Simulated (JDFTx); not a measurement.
# TaP under changes of volume

One of the cells (21.641 Å³/atom); the others are scaled copies at fixed shape and fractional positions:

```xyz
2
Lattice="0.0000 2.7867 2.7867 2.7867 0.0000 2.7867 2.7867 2.7867 0.0000" Properties=species:S:1:pos:R:3 pbc="T T T"
Ta    0.0000    0.0000    0.0000
P     4.1801    4.1801    4.1801
```

The cell was built by a generator and needn't be a form met in nature.

```yaml
Program: JDFTx 1.7.0 (patched build)
Functional: PBE
Potentials_or_basis: PseudoDojo-SR-PBE-0.5-standard with smoothed tails
Cutoff: 789 eV
Density_cutoff: 6313 eV
k_mesh: 8 × 8 × 8
Occupations: fermi-dirac, width 0.05 eV
Spin: no spin polarisation
```

```tsv
volume (Å³/atom)	energy over the lowest point (meV/atom)	pressure (GPa)
20.343	31.79	8.4
20.776	13.52	5.3
21.209	3.18	2.5
21.641	0.00	0.0
22.074	3.31	-2.3
22.507	12.48	-4.4
22.940	?	?
```

What does the run at 22.940 Å³/atom give?

Energy over the lowest point 26.95 meV/atom; pressure -6.2 GPa.

Worked out: A Birch-Murnaghan fit of order 3 (a polynomial in V^(-2/3)) to the other rows has its minimum at 21.63 Å³/atom with B0 = V·E''(V) = 120 GPa and B' = 4.0. It gives 26.98 meV/atom at 22.940 Å³/atom, against the run's 26.95, and -dE/dV = -6.3 GPa, against -6.2.

Energies are extrapolated to zero smearing.

Timing: 7 timed runs behind this (PBE equation of state; inputs of 2 atoms) took 46 to 62 s of wall time each (median 59 s), on one thread of Arm Neoverse V1. Launch command: `jdftx -c 1 -i TaP.in -o TaP.out`. The hosts were shared with other jobs, which can slow a run.
